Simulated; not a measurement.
Two free-standing sheets computed with a PAW code: SnO2 (1T monolayer, relaxed with r2SCAN, a = 3.189 Å); TiGe2N4 (MoSi2N4-type monolayer, relaxed with r2SCAN, a = 3.047 Å). These are one-electron levels of isolated sheets against the vacuum level; interface dipoles and quasiparticle corrections are left out. Simulated, non-magnetic, generated structures, which need not be known phases.

```csv
level,SnO2 valence top (eV),SnO2 conduction bottom (eV),TiGe2N4 valence top (eV),TiGe2N4 conduction bottom (eV)
PBE,-8.29,-5.42,-6.05,-5.24
r2SCAN,-8.72,-5.28,-6.37,-5.26
HSE06,-9.54,-5.08,-6.88,-5.03
PBE0,-9.95,-4.74,-7.25,-4.69
```

Task: Work out the band offsets of the pair with HSE06.

Result: Valence offset: -6.88 − (-9.54) = 2.66 eV, with TiGe2N4 on top. Conduction offset: |-5.08 − (-5.03)| = 0.05 eV, with SnO2 lower.

Task: Which type of alignment is that, and where do carriers collect?

Result: Type II: holes collect in TiGe2N4 and electrons in SnO2, across an interlayer gap of -5.08 − (-6.88) = 1.80 eV. One offset is under 0.1 eV, so the type isn't safe. All levels in the table give this type.

Task: What is the lattice mismatch?

Result: (3.047 − 3.189)/3.189 = -4.5 %, so a stack forms a moiré pattern or strains both layers.

Task: Do the edges of SnO2 straddle the water redox levels at pH 0, −4.44 and −5.67 eV?

Result: The conduction bottom, -5.08 eV, lies 0.64 eV below H⁺/H₂, and the valence top, -9.54 eV, 3.87 eV below O₂/H₂O: no.

Spin-orbit coupling is left out, which matters wherever the heavy atoms make up the band edges.

Where an edge lies off the special points, it is a point of the mesh or the k point where a search put PBE's edge or least direct gap, reused for the other functionals, whose own edges may lie a little apart; PBE's own value is read along its path and can be a few hundredths of an eV high.

The meshes of the hybrids are coarse, so their gaps aren't converged to the digits shown.

Wall-clock times, where recorded: PBE band structure (2 runs, 3 to 7 atoms), 5.7 s each on 2 to 4 threads; r2SCAN single point (2 runs, 3 to 7 atoms), 8.8 to 11 s each on 2 to 4 threads; PBE relaxation (7 atoms), 30 s on 4 threads; r2SCAN relaxation (7 atoms), 39 s on 4 threads; HSE06 single point (7 atoms), 1.7 min on 4 threads; PBE0 single point (7 atoms), 1.7 min on 4 threads. They ran on Arm Neoverse V2 (where recorded). This isn't a like-for-like benchmark. Some hosts were shared, and the program was a development build.
